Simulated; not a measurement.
Here is an unrelaxed guess for Na₂Te.

This is a two-dimensional sheet: the third axis spans vacuum and isn't periodic.

```
CELL_PARAMETERS angstrom
6.45373 0.00000 0.00000
-3.22687 5.58910 0.00000
0.00000 0.00000 14.00000
ATOMIC_POSITIONS crystal
Na 0.33333 0.66667 0.50000
Na 0.66667 0.33333 0.50000
Te 0.00000 0.00000 0.50000
```

The calculation used DFT PBE, scalar-relativistic, plane waves, PAW. Settings: cutoff 420 eV, Γ-centred mesh 3×3×1 on the computed 3-atom cell, Gaussian smearing of 0.10 eV; no spin polarisation.

The zero of energy is the elements' standard structures at the same level; no fitted shifts are applied.

Question: What does a single point on this coarse mesh give?

Answer: The largest force is 0.00 eV/Å (symmetry fixes the atoms), and the energy is −0.29 eV/atom against the elements. The shortest distance is 3.73 Å.

Question: How much does it gain on relaxing, and where does it end?

Answer: Relaxing gains about 0.37 eV/atom in 13 ionic steps and ends at −0.653 eV/atom on the finer mesh. The symmetry stays p6/mmm (No. 80). The area per atom shrinks by 30.7 %, from 12.0 to 8.3 Å². The shortest distance goes from 3.73 Å (Na–Te and Na–Na) to 3.10 Å (Na–Te and Na–Na). In-plane cell: a = 5.373 Å, b = 5.373 Å, γ = 120.0°, thickness 0.00 Å between the outermost nuclei. Na at height 0.00 Å has 3 Na at 3.10 Å and 3 Te at 3.10 Å; Te at height 0.00 Å has 6 Na at 3.10 Å.

The last run used a 6×6×1 mesh for its 3-atom cell and Gaussian smearing of 0.02 eV. These runs have no spin–orbit coupling, which can matter for Te. The reference form of Te is held partly by dispersion forces, which this level lacks. The relaxation can't lower the symmetry of the start. A structure relaxed within its symmetry needn't be a true minimum.

Wall-clock times with 3 atoms in the input, where recorded: PBE single point, 3.7 s; PBE cell relaxation (3 runs), 10 to 28 s each. They ran on one thread of Intel Xeon Platinum 8581C (Emerald Rapids). Launch command: `dft run input.yaml --threads 1 --pin off --max-ram 2048MiB --backend cpu --events-out ev --progress --plain --runs-dir out`. The times give a sense of scale, and aren't a controlled comparison. The hosts were shared, so the times are rough. The program was a development build.
